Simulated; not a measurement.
An ordered 8-atom cell of ScAl3N4 on the wurtzite lattice (P3m1), relaxed with r2SCAN. Space group P3m1 (No. 156), trigonal; conventional cell a = 3.196 Å, c = 10.269 Å, 11.36 Å³ an atom. Around Al lie 4 N at 1.90–1.93 Å; around Al lie 4 N at 1.88–1.92 Å; around Al lie 4 N at 1.90–1.92 Å; around Sc lie 4 N at 2.00–2.16 Å; around N lie 4 Al at 1.90–1.92 Å; around N lie 1 Al at 1.88 Å and 3 Sc at 2.00 Å; around N lie 3 Al at 1.93 Å and 1 Sc at 2.16 Å.

```cif
data_structure
_symmetry_space_group_name_H-M 'P3m1'
_symmetry_Int_Tables_number 156
_cell_length_a 3.1961
_cell_length_b 3.1961
_cell_length_c 10.2695
_cell_angle_alpha 90.000
_cell_angle_beta 90.000
_cell_angle_gamma 120.000
_cell_volume 90.85
loop_
_atom_site_label
_atom_site_type_symbol
_atom_site_symmetry_multiplicity
_atom_site_Wyckoff_symbol
_atom_site_fract_x
_atom_site_fract_y
_atom_site_fract_z
_atom_site_occupancy
Al1 Al 1 b 0.33333 0.66667 0.01095 1
Al2 Al 1 b 0.33333 0.66667 0.48725 1
Al3 Al 1 c 0.66667 0.33333 0.24902 1
Sc1 Sc 1 c 0.66667 0.33333 0.74598 1
N1 N 1 b 0.33333 0.66667 0.19595 1
N2 N 1 b 0.33333 0.66667 0.67063 1
N3 N 1 c 0.66667 0.33333 0.43422 1
N4 N 1 c 0.66667 0.33333 0.95600 1
```

3 runs of the program on this cell differ in the functional (and in the settings that go with it). Levels are in eV from each run's valence top; v1 is the last filled band, c1 the first empty one.

Run A, mean stress +3.6 GPa (compression positive):
```tsv
point	v2	v1	c1	c2
Γ	-0.36	-0.26	3.69	5.19
M	-0.56	-0.44	3.53	4.36
K	-0.85	0.00	3.05	4.41
A	-0.35	-0.35	4.28	4.67
```

Run B, mean stress -0.7 GPa (compression positive):
```tsv
point	v2	v1	c1	c2
Γ	-0.34	-0.25	5.67	7.69
M	-0.63	-0.47	5.56	6.46
K	-0.89	0.00	5.04	6.68
A	-0.32	-0.32	6.25	6.82
```

Run C, mean stress 0.0 GPa (compression positive):
```tsv
point	v2	v1	c1	c2
Γ	-0.38	-0.27	4.24	5.67
M	-0.58	-0.45	3.95	4.87
K	-0.89	0.00	3.44	4.90
A	-0.37	-0.37	4.80	5.28
```

Problem. Match the runs to PBE, r2SCAN, PBE0.

Solution. A is PBE, B is PBE0, C is r2SCAN. In order of the gap: PBE 3.04, r2SCAN 3.43, PBE0 5.03 eV. The stress vanishes for r2SCAN, which relaxed the cell.

Note: simulated data, non-magnetic, for a generated structure that need not be the stable one.

The stress of a hybrid is loosely converged in these runs.

The meshes of the hybrids are coarse, so their gaps aren't converged to the digits shown.

Wall time of the runs with 8 atoms in the input: PBE band structure, 8.8 s on 2 threads; r2SCAN single point, 15 s on 2 threads; PBE0 single point, 22 s on one NVIDIA H100 GPU, with 2 threads; r2SCAN relaxation, 26 s on 2 threads; PBE relaxation, 29 s on 2 threads. They ran on 2 threads of AMD EPYC 7R13 (Zen 3), plus one NVIDIA H100 GPU for one of the runs. Launch command of the longest: `dft run input.yaml --threads 2 --pin off --max-ram 20275MiB --backend cpu --events-out ev --progress --plain --runs-dir out`. The times give a sense of scale, and aren't a controlled comparison. The hosts were shared with other jobs. The program was a development build.
